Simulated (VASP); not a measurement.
# CH₄O, saddle point by the improved dimer method: which settings are enough?

CH₄O, molecule in box, 6 atoms in the cell. PBE, improved dimer method; PAW potentials C, O, H (PBE set). VASP 6.6.1.

Wanted: barrier within 0.005 eV; imaginary frequency within 25 cm⁻¹.

Path: methyl rotation in CH3OH.

The series start from Force threshold EDIFFG (eV/Å): -0.02; Electronic threshold EDIFF (eV): 1e-7; Difference formula and dimer length: forward, 0.01 A; Step settings: default; Least rotation MINROT (rad): default. Each series keeps the choices made before it, and each single choice may use up half of a tolerance. Times cover all steps of a run.

## Force threshold EDIFFG (eV/Å)

| Force threshold EDIFFG (eV/Å) | Barrier (eV) | Imaginary frequency (cm⁻¹) | Time (s) |
|---|---|---|---|
| -0.1 | 0.0427 | 264 | 612 |
| -0.05 | 0.0424 | 286 | 736 |
| -0.02 | 0.0424 | 281 | 864 |
| -0.01 | 0.0423 | 287 | 2420 |
| -0.005 (reference) | 0.0423 | 286 | 2830 |

Chosen: -0.05, the loosest value from which every tighter one stays within half of the tolerance.

## Electronic threshold EDIFF (eV)

| Electronic threshold EDIFF (eV) | Barrier (eV) | Imaginary frequency (cm⁻¹) | Time (s) |
|---|---|---|---|
| 0.0001 | no result | no result | 1293 |
| 1e-5 | 0.0424 | 282 | 552 |
| 1e-6 | 0.0424 | 290 | 683 |
| 1e-7 | 0.0424 | 286 | 736 |
| 1e-8 (reference) | 0.0424 | 286 | 845 |

Chosen: 1e-5.

## All choices together

| Input | Barrier (eV) | Imaginary frequency (cm⁻¹) | Time (s) |
|---|---|---|---|
| the axis left out of POSCAR (naive) | crashed | crashed | 291 |
| chosen settings | 0.0424 | 282 | 552 |
| reference settings throughout | 0.0424 | 291 | 3156 |

The tolerance is met.

## The input

INCAR.step1:
```
PREC = Normal ; ENCUT = 400
EDIFF = 1E-7 ; ISMEAR = 0
SIGMA = 0.01 ; ISYM = 0
LREAL = False ; LASPH = True
NELM = 100 ; ALGO = Normal
LWAVE = False ; LCHARG = False
IBRION = 2 ; NSW = 100
ISIF = 2 ; EDIFFG = -0.005
POTIM = 0.5
```

INCAR.step2, as INCAR.step1 but for:
```
- IBRION = 2
- NSW = 100
- ISIF = 2
- EDIFFG = -0.005
- POTIM = 0.5
+ IBRION = 5
+ NFREE = 2
+ POTIM = 0.015
+ NSW = 1
```

INCAR.step3:
```
PREC = Normal ; ENCUT = 400
EDIFF = 1E-5 ; ISMEAR = 0
SIGMA = 0.01 ; ISYM = 0
LREAL = False ; LASPH = True
NELM = 100 ; ALGO = Normal
LWAVE = False ; LCHARG = False
IBRION = 44 ; NSW = 600
EDIFFG = -0.05
```

KPOINTS:
```
k-points
0
Gamma
  1 1 1
```

POSCAR.step1:
```
H4CO
1.0
    9.0000000000      0.0000000000      0.0000000000
    0.0000000000      9.5000000000      0.0000000000
    0.0000000000      0.0000000000      9.0000000000
C O H
1 1 4
Direct
    0.5021039700      0.5682557895      0.4998436796
    0.5021039700      0.4184726316      0.4998436796
    0.3858968589      0.6004027368      0.4998436796
    0.6049556367      0.3879561053      0.4998436796
    0.5559124145      0.6120438947      0.5989294574
    0.5559124145      0.6120438947      0.4007579018
```

POSCAR.step2:
```
H4CO
1.0
    9.0000000000      0.0000000000      0.0000000000
    0.0000000000      9.5000000000      0.0000000000
    0.0000000000      0.0000000000      9.0000000000
C O H
1 1 4
Direct
    0.5013881182      0.5682557895      0.4986037878
    0.5013881182      0.4184726316      0.4986037878
    0.4432845626      0.6004027368      0.5992420982
    0.6042397848      0.3879561053      0.4986037878
    0.6141031411      0.6120438947      0.5015471969
    0.4424815397      0.6120438947      0.4024614191
```

POSCAR.step3:
```
H4CO
1.0
    9.0000000000      0.0000000000      0.0000000000
    0.0000000000      9.5000000000      0.0000000000
    0.0000000000      0.0000000000      9.0000000000
C O H
1 1 4
Direct
    0.5013881182      0.5682557895      0.4986037878
    0.5013881182      0.4184726316      0.4986037878
    0.4432845626      0.6004027368      0.5992420982
    0.6042397848      0.3879561053      0.4986037878
    0.6141031411      0.6120438947      0.5015471969
    0.4424815397      0.6120438947      0.4024614191

   -0.0237795051     -0.0009967121     -0.0084844674
    0.0255909522      0.0003311493      0.0404778167
   -0.4587218518     -0.0698815139     -0.2428063500
    0.0310282942      0.0178374429     -0.5312429644
   -0.0487861512      0.0304120137      0.4954548218
    0.3644237947      0.0326169510     -0.2380230339
```

POSCAR.step4:
```
H4CO
1.0
    9.0000000000      0.0000000000      0.0000000000
    0.0000000000      9.5000000000      0.0000000000
    0.0000000000      0.0000000000      9.0000000000
C O H
1 1 4
Direct
    0.5011989311      0.5685132213      0.5003521521
    0.5021816807      0.4175287896      0.4952965731
    0.4422604686      0.6042472500      0.6009092697
    0.6045434346      0.3857462386      0.4981289431
    0.6141334380      0.6132979368      0.5020303491
    0.4425390462      0.6098441229      0.4022205386
```

Commands (each step's output is kept before the next begins):
```
cat potpaw_PBE.64/C/POTCAR potpaw_PBE.64/O/POTCAR potpaw_PBE.64/H/POTCAR > POTCAR
cp INCAR.step1 INCAR
cp POSCAR.step1 POSCAR
mpirun -np 4 vasp_gam > vasp.out
cp INCAR.step2 INCAR
cp POSCAR.step2 POSCAR
mpirun -np 4 vasp_gam > vasp.out
# the block under the positions in POSCAR is the starting axis: the most unstable mode of the Hessian, divided by the root of the mass
cp INCAR.step3 INCAR
cp POSCAR.step3 POSCAR
mpirun -np 4 vasp_gam > vasp.out
# POSCAR: the saddle point
cp INCAR.step2 INCAR
cp POSCAR.step4 POSCAR
mpirun -np 4 vasp_gam > vasp.out
```

The chosen input took VASP 6.6.1 552 s on 4 cores (Intel Xeon Platinum 8259CL @ 2.50GHz (Skylake/Cascade Lake)), a shared host.
